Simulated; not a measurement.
**LaN (zincblende structure)**

Method: PBEsol, scalar-relativistic; no spin polarisation; PAW, 420 eV, 10×10×10 k-mesh. The datasets are the program's generated set soft_2.

```
CELL_PARAMETERS angstrom
0.00000 2.77365 2.77365
2.77365 0.00000 2.77365
2.77365 2.77365 0.00000
ATOMIC_POSITIONS crystal
La 0.00000 0.00000 0.00000
N 0.25000 0.25000 0.25000
```

The start was a prototype's sites filled with these elements. The Crystallography Open Database lists the compound in space group Fm-3m (rock salt), so this is a trial structure.

(1) What is the high-frequency dielectric tensor ε∞ (density-functional perturbation theory, local fields included)?

(2) Give the Born effective charges (a third of the trace, site by site).

(3) Where do the optical modes lie for q → 0 along (0.00, 0.00, 1.00), with the long-range field?

(4) Where do the optical modes lie for q → 0 along (0.00, 1.00, 0.00), with the long-range field?

Answers:

(1) 8.46 (isotropic)

(2) La 3.68; N -3.68 e.

(3) 343 (×2), 513 cm⁻¹.

(4) 343 (×2), 513 cm⁻¹.

An ε∞ of 8.46 means a refractive index of √ε∞ = 2.91 below the gap, far above the lattice modes.

With one infrared-active mode the Lyddane–Sachs–Teller relation ties the modes to the static constant, ε0 = 18.87, which is built from the same mode and Born charges: ω_LO = ω_TO √(ε0/ε∞) = 343.2 × √(18.87/8.46) = 513 cm⁻¹, and the run has a mode at 513 cm⁻¹.

The mean Born charge of La is 3.68 against a formal +3. It exceeds the formal charge because moving the ion changes its mixing with the anions' p states, and electrons flow along the bond.

Semilocal functionals make the gap too small and so ε∞ somewhat too large. For elements this heavy, spin–orbit coupling would shift levels and gaps; it isn't included here.

Run time: the PBEsol phonon run behind this needed 31 s (wall time) on 4 threads of Intel Xeon at 2.7 GHz, with a peak memory of 0.73 GiB. The command was `dft run input.yaml --threads 4 --pin off --max-ram 8192MiB --backend cpu --events-out ev --progress --plain --runs-dir out`. The host was shared with other jobs. The program was a development build.
